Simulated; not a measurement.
The cell is MgMg2Sb2 (CaAl2Si2 type); cell and atoms were relaxed with r2SCAN. It is trigonal, P-3m1 (No. 164); conventional cell a = 4.570 Å, c = 7.240 Å, 26.19 Å³ an atom. Around Mg lie 6 Sb at 3.12 Å; around Mg lie 4 Sb at 2.82–2.93 Å; around Sb lie 7 Mg at 2.82–3.12 Å.

```
CELL_PARAMETERS angstrom
4.56965 0.00000 0.00000
-2.28483 3.95744 0.00000
0.00000 0.00000 7.23994
ATOMIC_POSITIONS crystal
Mg 0.00000 0.00000 0.00000
Mg 0.33333 0.66667 0.63365
Mg 0.66667 0.33333 0.36635
Sb 0.33333 0.66667 0.22875
Sb 0.66667 0.33333 0.77125
```

3 runs of the program on this cell differ in the functional (and in the settings that go with it). Levels are in eV from each run's valence top; v1 is the last filled band, c1 the first empty one.

Run A, mean stress -0.2 GPa (compression positive):

| point | v5 | v3 | v1 | c1 | c2 | c3 |
| --- | --- | --- | --- | --- | --- | --- |
| Γ | -1.22 | -0.43 | 0.00 | 2.38 | 2.44 | 4.32 |
| M | -4.23 | -2.57 | -1.01 | 1.49 | 3.19 | 3.29 |
| K | -4.02 | -2.85 | -2.83 | 1.29 | 5.52 | 5.73 |
| A | -3.32 | -0.89 | -0.79 | 2.99 | 3.15 | 3.96 |

Run B, mean stress 0.0 GPa (compression positive):

| point | v5 | v3 | v1 | c1 | c2 | c3 |
| --- | --- | --- | --- | --- | --- | --- |
| Γ | -1.15 | -0.42 | 0.00 | 1.79 | 1.81 | 3.44 |
| M | -3.84 | -2.38 | -0.95 | 0.82 | 2.46 | 2.48 |
| K | -3.64 | -2.62 | -2.60 | 0.60 | 4.63 | 4.77 |
| A | -2.99 | -0.84 | -0.76 | 2.30 | 2.48 | 3.09 |

Run C, mean stress -2.0 GPa (compression positive):

| point | v5 | v3 | v1 | c1 | c2 | c3 |
| --- | --- | --- | --- | --- | --- | --- |
| Γ | -1.07 | -0.38 | 0.00 | 0.97 | 1.18 | 3.08 |
| M | -3.77 | -2.26 | -0.89 | 0.38 | 1.94 | 2.13 |
| K | -3.60 | -2.52 | -2.50 | 0.25 | 4.15 | 4.26 |
| A | -3.01 | -0.78 | -0.70 | 1.75 | 1.78 | 2.75 |

Question: Match the runs to LDA, r2SCAN, PBE0.

Answer: A is PBE0, B is r2SCAN, C is LDA. In order of the gap: LDA 0.07, r2SCAN 0.59, PBE0 1.18 eV.

Spin-unpolarised throughout. Whether this structure exists isn't addressed.

No spin-orbit coupling is included; it can move band edges with weight on the heavy atoms by tenths of an eV.

The stress of a hybrid is loosely converged in these runs.

Gaps or overlaps of about a tenth of an eV are at the limit of these meshes: between the points read a gap can be smaller or closed.

The meshes of the hybrids are coarse, so their gaps aren't converged to the digits shown.

Wall-clock times with 5 atoms in the input: LDA single point, 2.2 s; PBE band structure, 5 s; r2SCAN single point, 5.3 s; PBE relaxation, 11 s; r2SCAN relaxation, 18 s; PBE0 single point, 77 s. They ran on 4 threads of Arm Neoverse V1. Launch command: `dft run input.yaml --threads 4 --pin off --max-ram 7372MiB --backend cpu --events-out ev --progress --plain --runs-dir out`. Each time covers all that its run computed. The hosts were shared with other jobs. The program was a development build.
